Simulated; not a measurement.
input.yaml

```yaml
crystal:
  lattice:
    - [-1.3911065625, 1.3911065625, 1.3911065625]
    - [1.3911065625, -1.3911065625, 1.3911065625]
    - [1.3911065625, 1.3911065625, -1.3911065625]
  atoms:
    - { symbol: Fe, position: [0.0, 0.0, 0.0] }
hamiltonian:
  xc: rpbe
  pseudopotentials:
    kind: paw
    paw:
      Fe: "pseudopotentials/Fe.paw"
basis:
  ecutwfc: 420
  fft_grid_basis: typed
kpoints:
  mp_grid: { grid: [26, 26, 26], shift: [0, 0, 0] }
magnetization:
  spin_polarized: false
scf:
  occupations: { method: fermi_dirac, width: 0.1 }
```

Terminal output

```
Engine: dft, x86_64-unknown-linux-gnu
Pseudopotentials: kind: paw
Pseudopotential: Fe, paw, valence charge 16, recommended cutoff 420 eV (normal) 
Functional definition: RPBE
  parameter kappa = 0.804
  parameter beta = 0.06672455060314922
  exchange = rpbe_x(kappa = kappa, mu = beta*pi^2/3)
  correlation = pbe_c(beta = beta)
Crystal: 1 atoms, lattice volume = 10.768 Å³
Basis set: ecut = 420 eV, 201 PW (Γ)
Bands: 12, of which v1, the nominal top of the filled ones, is band 8 counted from 1 (7 counted from 0)
Symmetry: 48 space group operations
Space group: Im-3m (ITA 229), of the structure as read, at distance tolerance 2.2e-5 Å
k-points: 511 of 17576
Non-local potential: Fe, projectors of the file, l = 0: 3, l = 1: 2, l = 2: 3, l = 3: 1
PAW form: soft (Blöchl's): semilocal exchange-correlation on the pseudo side does not see the compensation charge
PAW frozen core: Fe, regenerated for the run's functional, and the local potential with it (the file was generated under x = pbe(κ = 0.804, μ = 0.2195149727645171), c = pbe(β = 0.06672455060314922))
PAW one-centre angular grid: Fe, 590 points (default); XC on 64 Gauss nodes
Initial density: superposition of atomic densities (neutral atoms: chi_scale 0, normalization atom), corrected by the library's trained network
Initial wavefunctions: pseudopotential atomic-orbital guess
Functional: x = rpbe, c = pbe(β = 0.06672455060314922)
SCF iter   1: F=—  HF=-4484.781990 eV  |F-HF|=—  |Δ(HF+E_count)|=         —  Δρ=4.45e-3  dr2=8.24e-4  ethr=1.77e-3  ⟨swp⟩=4.8  Hψ=31771  notcnv=0
SCF iter   2: F=—  HF=-4484.781840 eV  |F-HF|=—  |Δ(HF+E_count)|=   1.50e-4  Δρ=1.38e-3  dr2=3.37e-5  ethr=5.15e-6  ⟨swp⟩=2.3  Hψ=13818  notcnv=0
SCF iter   3: F=—  HF=-4484.781831 eV  |F-HF|=—  |Δ(HF+E_count)|=   8.56e-6  Δρ=5.05e-4  dr2=4.81e-6  ethr=2.11e-7  ⟨swp⟩=2.4  Hψ=10421  notcnv=0
iter 4 did not close the SCF: its close was put off for the readings that it lacked (scf_convergence_deferred on its scf_iter line)
SCF iter   4: F=-4484.781833 eV  HF=-4484.781833 eV  |F-HF|=2.06e-9  |Δ(HF+E_count)|=   1.84e-6  Δρ=3.12e-5  dr2=4.71e-8  ethr=3.01e-8  ⟨swp⟩=2.1  Hψ=8383  notcnv=0
iter 5 did not close the SCF: its close was put off for the readings that it lacked (scf_convergence_deferred on its scf_iter line)
SCF iter   5: F=-4484.781833 eV  HF=-4484.781833 eV  |F-HF|=9.19e-11  |Δ(HF+E_count)|=   1.07e-8  Δρ=1.26e-6  dr2=7.59e-11  ethr=2.95e-10  ⟨swp⟩=2.3  Hψ=10214  notcnv=0
SCF iter   6: F=-4484.781833 eV  HF=-4484.781833 eV  |F-HF|=9.09e-13  |Δ(HF+E_count)|=  9.09e-12  Δρ=1.39e-7  dr2=8.54e-13  ethr=1.00e-12  ⟨swp⟩=1.2  Hψ=17343  notcnv=0
SCF 1 converged in 6 iterations: F = -4484.781833 eV  dr2 = 8.54e-13
SCF converged after 6 iterations
Free energy (F): -4484.781833 eV
Harris-Foulkes:  -4484.781833 eV  (|F-HF|=9.09e-13)
Internal energy: -4484.673539 eV  (E = F + TS)
E sigma→0 (E₀):  -4484.727686 eV
Entropy (-TS):   -0.108294 eV (-108.294 meV/atom)
Fermi energy:    20.005941 eV
--- Per-component energies (eV) ---
  E_band       = -193.254775
  E_kinetic    = 352.884366
  E_local      = -1994.354444  (includes V_loc(G=0)·N_el)
  E_nonlocal   = 214.468536
  E_hartree    = 841.018057
  E_xc         = -118.753274
  E_vxc        = -152.797166  (∫ρ·V_xc dr)
  E_paw        = -1368.977811  (= ΣΔE_a)
  E_vpaw       = -295.492900  (= ΣTr[D̂ρ^β])
  E_aug_tail   = 0.000769  (compensation charges beyond the density's cutoff)
  E_ewald      = -2410.911619
  E_core_change = -0.048119  (= ΣΔE_core)
  E_smearing   = -0.108294  (= −TS)
  E_closure    = -0.000000  (closes the sum)
  Σ components = -4484.781833   (vs F -4484.781833, Δ=0.00e0)
```

Timing: the run behind this took 4.6 s of wall time on one thread (processor not recorded). The program was a development build.
